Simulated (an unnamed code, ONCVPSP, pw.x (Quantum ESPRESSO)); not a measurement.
Mo: does the ONCV potential hold in the solid?

Mo, optimised norm-conserving Vanderbilt (ONCV), made with ONCVPSP 4.0.1.1 (patched build) (PBE, scalar-relativistic). Core [Ar] 3d10, reference 4s2 4p6 4d5 5s0.75 5p0.25. Waves: 4s+5s: rc 1.60 bohr, ncon 4, nbas 8, qcut 8.7 1/bohr, 2 projectors; 4p+5p: rc 2.20 bohr, ncon 4, nbas 7, qcut 7.1 1/bohr, 2 projectors; 4d: rc 1.85 bohr, ncon 3, nbas 8, qcut 7 1/bohr, 2 projectors, debl 2.8 Ha; f scattering state at 0.31 Ha: rc 2.15 bohr, ncon 5, nbas 8, qcut 5.6 1/bohr, 1 projector. Local part: polynomial inside 1.10 bohr (lpopt 4, dvloc0 0 Ha). Core correction: none.

Atomic tests: cutoffs needed: 25 Ha and 29 Ha (the cutoffs (Ha) at which the residual kinetic energy of the hardest occupied pseudo-wave falls to 1 and 0.1 mHa per electron); ghost test: no bound ghost flagged; GHOST(+) flagged for d at 163.4 eV, s at 273.8 eV; configuration tests: 1 of 4 tests not solved or not reliable.

Crystal test: fcc Mo in pw.x 7.5, no spin, 14³ k-points, Fermi–Dirac smearing 0.01 Ry, cutoffs 70/280 Ry. The reference is all-electron LAPW (unnamed code) with the same functional, mesh and smearing; V0 and B0 come from Birch–Murnaghan fits to the pressures at five volumes. Errors are pseudo minus all-electron; Δ is the rms difference of the E(V) curves that follow from these fits, minima aligned, over ±6 % about the mean V0. Mesh and smearing are coarse, so the numbers serve the comparison and aren't converged zero-temperature values; the lattice is a test structure that the element need not adopt.

All-electron: a0 = 4.005 Å (V0 = 16.06 Å³/atom), B0 = 235.3 GPa.

Task: How far does the potential miss the all-electron equation of state?

Result: mean pressure error (GPa): -0.44; a0 (Å): 4.002; a0 error (%): -0.06; B0 error (%): +0.2; Δ (meV/atom): 1.5. Atomic configuration tests: 1 of 4 tests not solved or not reliable.

```csv
V (Å³/atom),P all-electron (GPa),P pseudo (GPa)
15.226,13.93,13.43
15.626,6.76,6.29
16.027,0.44,-0.00
16.428,-5.13,-5.54
16.828,-10.04,-10.42
```

Task: At the middle volume, how do free energy and pressure move when the wave cutoff is lowered (ecutrho kept at four times it)?

Result:

```json
{"cutoff (Ry)": "32", "shift of F (meV/atom)": "+1807.6", "shift of P (GPa)": "-68.34"}
{"cutoff (Ry)": "42", "shift of F (meV/atom)": "+274.1", "shift of P (GPa)": "-15.19"}
{"cutoff (Ry)": "56", "shift of F (meV/atom)": "+12.0", "shift of P (GPa)": "-1.06"}
```

Input at the middle volume:

```
&control
  calculation='scf', prefix='x', pseudo_dir='./', outdir='./tmp', tstress=.true., disk_io='low'
/
&system
  ibrav=0, nat=1, ntyp=1, ecutwfc=70, ecutrho=280, nbnd=15,
  occupations='smearing', smearing='fd', degauss=0.01
/
&electrons
  conv_thr=1e-09, mixing_beta=0.4, electron_maxstep=70
/
ATOMIC_SPECIES
Mo 1.0 Mo.UPF
CELL_PARAMETERS angstrom
  0.00000000 2.00112437 2.00112437
  2.00112437 0.00000000 2.00112437
  2.00112437 2.00112437 0.00000000
ATOMIC_POSITIONS crystal
Mo 0.0000 0.0000 0.0000
K_POINTS automatic
14 14 14 0 0 0
```

```bash
pw.x < Mo.scf.in > Mo.scf.out
```

Lines of the output:

```
Message from routine setup:
     using ibrav=0 with symmetry is DISCOURAGED, use correct ibrav instead
     lattice parameter (alat)  =       5.3480  a.u.
     unit-cell volume          =     108.1556 (a.u.)^3
     number of electrons       =        14.00
     number of Kohn-Sham states=           15
     kinetic-energy cutoff     =      70.0000  Ry
     charge density cutoff     =     280.0000  Ry
     scf convergence threshold =      1.0E-09
     Exchange-correlation= PBE
     number of k points=   104  Fermi-Dirac smearing, width (Ry)=  0.0100
     iteration #  1     ecut=    70.00 Ry     beta= 0.40
     total energy              =    -137.12669797 Ry
     estimated scf accuracy    <       0.14012892 Ry
     iteration #  2     ecut=    70.00 Ry     beta= 0.40
     total energy              =    -137.13564502 Ry
     estimated scf accuracy    <       0.01239456 Ry
     iteration #  3     ecut=    70.00 Ry     beta= 0.40
     total energy              =    -137.13712044 Ry
     estimated scf accuracy    <       0.00100346 Ry
     iteration #  4     ecut=    70.00 Ry     beta= 0.40
     total energy              =    -137.13716690 Ry
     estimated scf accuracy    <       0.00005050 Ry
     iteration #  5     ecut=    70.00 Ry     beta= 0.40
     total energy              =    -137.13717614 Ry
     estimated scf accuracy    <       0.00000100 Ry
     iteration #  6     ecut=    70.00 Ry     beta= 0.40
     total energy              =    -137.13717639 Ry
     estimated scf accuracy    <       0.00000013 Ry
     iteration #  7     ecut=    70.00 Ry     beta= 0.40
     total energy              =    -137.13717639 Ry
     estimated scf accuracy    <       0.00000002 Ry
     iteration #  8     ecut=    70.00 Ry     beta= 0.40
     the Fermi energy is    20.2590 ev
!    total energy              =    -137.13717639 Ry
     estimated scf accuracy    <          4.4E-10 Ry
     smearing contrib. (-TS)   =      -0.00581090 Ry
     The total energy is F=E-TS. E is the sum of the following terms:
     one-electron contribution =     -21.31108482 Ry
     hartree contribution      =      18.75665498 Ry
     xc contribution           =     -15.75971121 Ry
     ewald contribution        =    -118.81722445 Ry
     convergence has been achieved in   8 iterations
          total   stress  (Ry/bohr**3)                   (kbar)     P=       -0.01
```

The run at the middle volume (104 k-points, 8 iterations) took about 41 s on one core of a shared host (Neoverse-N1, 64 threads, 124 GiB, load 55).
